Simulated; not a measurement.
Level of theory: DFT PBE, scalar-relativistic, plane waves, PAW. Settings: cutoff 420 eV, Γ-centred meshes spaced at most about 0.3 Å⁻¹ (2π included), Gaussian smearing. No spin polarisation.

All energies are static (0 K, no zero-point motion).

Two relaxed structures of MgCd3Te4:

A.

```cif
data_structure
_symmetry_space_group_name_H-M 'P3m1'
_symmetry_Int_Tables_number 156
_cell_length_a 4.6606
_cell_length_b 4.6606
_cell_length_c 15.2377
_cell_angle_alpha 90.000
_cell_angle_beta 90.000
_cell_angle_gamma 120.000
_cell_volume 286.63
loop_
_atom_site_label
_atom_site_type_symbol
_atom_site_symmetry_multiplicity
_atom_site_Wyckoff_symbol
_atom_site_fract_x
_atom_site_fract_y
_atom_site_fract_z
_atom_site_occupancy
Mg1 Mg 1 b 0.33333 0.66667 0.49728 1
Cd1 Cd 1 b 0.33333 0.66667 0.99894 1
Cd2 Cd 1 c 0.66667 0.33333 0.25137 1
Cd3 Cd 1 c 0.66667 0.33333 0.74716 1
Te1 Te 1 b 0.33333 0.66667 0.18732 1
Te2 Te 1 b 0.33333 0.66667 0.68291 1
Te3 Te 1 c 0.66667 0.33333 0.43967 1
Te4 Te 1 c 0.66667 0.33333 0.93537 1
```

B.

```cif
data_structure
_symmetry_space_group_name_H-M 'P-4m2'
_symmetry_Int_Tables_number 115
_cell_length_a 4.6696
_cell_length_b 4.6696
_cell_length_c 13.1342
_cell_angle_alpha 90.000
_cell_angle_beta 90.000
_cell_angle_gamma 90.000
_cell_volume 286.39
loop_
_atom_site_label
_atom_site_type_symbol
_atom_site_symmetry_multiplicity
_atom_site_Wyckoff_symbol
_atom_site_fract_x
_atom_site_fract_y
_atom_site_fract_z
_atom_site_occupancy
Mg1 Mg 1 d 0.00000 0.00000 0.50000 1
Cd1 Cd 1 a 0.00000 0.00000 0.00000 1
Cd2 Cd 2 f 0.50000 0.50000 0.25249 1
Te1 Te 2 g 0.50000 0.00000 0.37928 1
Te2 Te 2 g 0.50000 0.00000 0.87378 1
```

Question: Which is lower in energy, and by how much?

Answer: They are level within the accuracy (3 meV/atom apart, with B the lower in these runs). A has Mg and Cd ordered on wurtzite sites, space group P3m1 (No. 156), 35.8 Å³/atom and a gap of 0.90 eV on its mesh; B has Mg and Cd ordered on zinc blende sites, space group P-4m2 (No. 115), 35.8 Å³/atom and a gap of 0.96 eV. Counting Te atoms around Cd and Mg (those within 1.25 times the shortest such distance or 1.15 times the sum of covalent radii, 1.27 where that leaves under three), A and B both have Mg 4, Cd 4. Both come from invented guesses. Shaken at random and relaxed again, B came back.

These runs have no spin–orbit coupling, which can matter for Te. Kohn–Sham gaps at this level usually fall short of measured ones. The missing spin–orbit coupling can work the other way here. Cells without such a test can be saddle points.
